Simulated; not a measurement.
# ScAg₅, a known structure type with other elements, at an estimated volume

```xyz
6
Lattice="2.6901 4.6224 0.0495 -2.6803 4.6167 0.0457 0.0031 0.0439 4.1809" Properties=species:S:1:pos:R:3 pbc="T T T"
Ag   -0.0083    3.1073    0.1000
Ag   -0.0527    6.2133    0.1590
Ag    0.0448    4.7860    2.2490
Ag   -1.3527    6.7808    1.7929
Ag   -1.2487    2.3788    2.2052
Sc   -2.4161    4.7515    4.1525
```

The numbers come from plane-wave PAW DFT: r2SCAN, no spin polarisation, 500 eV, 4×4×4 (shifted by 0.5, 0.5, 0 steps) k points, gaussian occupations (width 0.1342 eV). Nothing was relaxed.

**Question.** Describe some of the short contacts.

**Answer.** Ag–Ag at 2.16 Å: least valence density 0.88 e/Å³ and ELF 0.19 there. Sc–Ag at 2.81 Å: least valence density 0.21 e/Å³ and ELF 0.14 there. Both are smooth PAW fields, read partly inside the augmentation spheres.

**Question.** Which atom feels the largest force, and which way?

**Answer.** The largest is on Ag4: 9.66 eV/Å, components (-3.10, 2.24, 8.87). It makes 161° with the line to a nearest neighbour, Ag2 at 2.16 Å, pointing away from it.

**Question.** Is the cell too large or too small?

**Answer.** The pressure is 29.6 GPa (compression positive), so with the atoms held at these fractions the cell would first expand; the forces are large, so a full relaxation may end otherwise. The principal stresses 13.7, 28.8, 46.5 GPa differ, so its shape would change too.

**Question.** How is the charge shared?

**Answer.** Bader charges in e: Sc +1.59, Ag -0.38 to -0.28. In the mean Sc gives up most and Ag takes most.

**Question.** Metal or insulator?

**Answer.** It is a metal, with about 3.4 states/eV a cell as the mean within 0.25 eV of the Fermi level, mostly Sc d (53 %) and Ag s (17 %).

Origin: a known structure type with other elements, at an estimated volume, so it need not be a known compound. Caveats: the k mesh is coarse if the cell is a metal; atoms or cell far from equilibrium.

Time and hardware: the run behind this (6 atoms in its input) took 2.5 min (wall time) on one thread (processor not recorded). Command: `dft run input.yaml --threads 1 --pin off --max-ram 2560MiB --backend cpu --events-out ev --progress --plain --runs-dir out`. The program was a development build.
